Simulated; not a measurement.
The elements of this relaxed trial crystal are hidden behind letters.

```
lattice vectors (Å)
   3.3064    0.0000    0.0000
   0.0000    3.3064    0.0000
   0.0000    0.0000    8.4119
fractional positions
X 0.5000 0.5000 0.6648
X 0.0000 0.0000 0.3159
Z 0.0000 0.5000 0.9676
Z 0.5000 0.0000 0.9676
Q 0.5000 0.5000 0.4040
```

Theory: DFT PBE, scalar-relativistic, plane waves, PAW. The final run on the 5-atom cell used 420 eV, a Γ-centred 10×10×4 mesh, 0.10 eV smearing and collinear spin.

* Space group: P4mm (No. 99)
* Conventional cell: a = 3.306 Å, c = 8.412 Å
* Volume per atom: 18.39 Å³
* Density: 3.75 g/cm³
* Energy over the elements: −0.67 eV/atom
* Gap on the 10×10×4 mesh of the 5-atom cell: 0 eV (a metal)
* Net moment per atom: 0.95 μB

Energies are uncorrected and count from the elements' standard states at the same level.

Question: X is an s-block element of period 4, Z is a d-block element of period 4 and Q is a p-block element of period 2. Which elements are they?

Answer: X = Ca, Z = Fe, Q = O, so the formula is Ca2Fe2O. Density times volume gives a mean mass of 3.75 × 18.39/1.6605 = 41.5 u per atom, and this set has 41.6 u. Around Ca on its first site lie 1 O at 2.19 Å, 4 Fe at 3.04 Å, 4 Ca at 3.31 Å and 4 Ca at 3.75 Å; Fe has 4 Fe at 2.34 Å, 2 Ca at 3.04 Å, 4 Fe at 3.31 Å and 2 Ca at 3.36 Å; O has 1 Ca at 2.19 Å and 4 Ca at 2.45 Å; 1 more site not described. Other sets within the hints have nearly the same mass, so mass alone doesn't settle it; this one was computed.

No Hubbard U is applied to the 3d shell of Fe. The magnetic state reached may not be the lowest. A structure relaxed within its symmetry needn't be a true minimum. Another cell of the same search, in P2_1/m, lies 243 meV/atom lower, so this cell isn't the stable form at this level.

Time and hardware: 3 of the runs behind this (PBE cell relaxation; inputs of 5 to 10 atoms) took 55 s to 2.8 min of wall time each, on 1 to 4 threads of Intel Xeon 6975P-C (Granite Rapids). Launch command of the longest: `dft run input.yaml --threads 1 --pin off --max-ram 2560MiB --backend cpu --events-out ev --progress --plain --runs-dir out`. The hosts were shared with other jobs. The program was a development build.
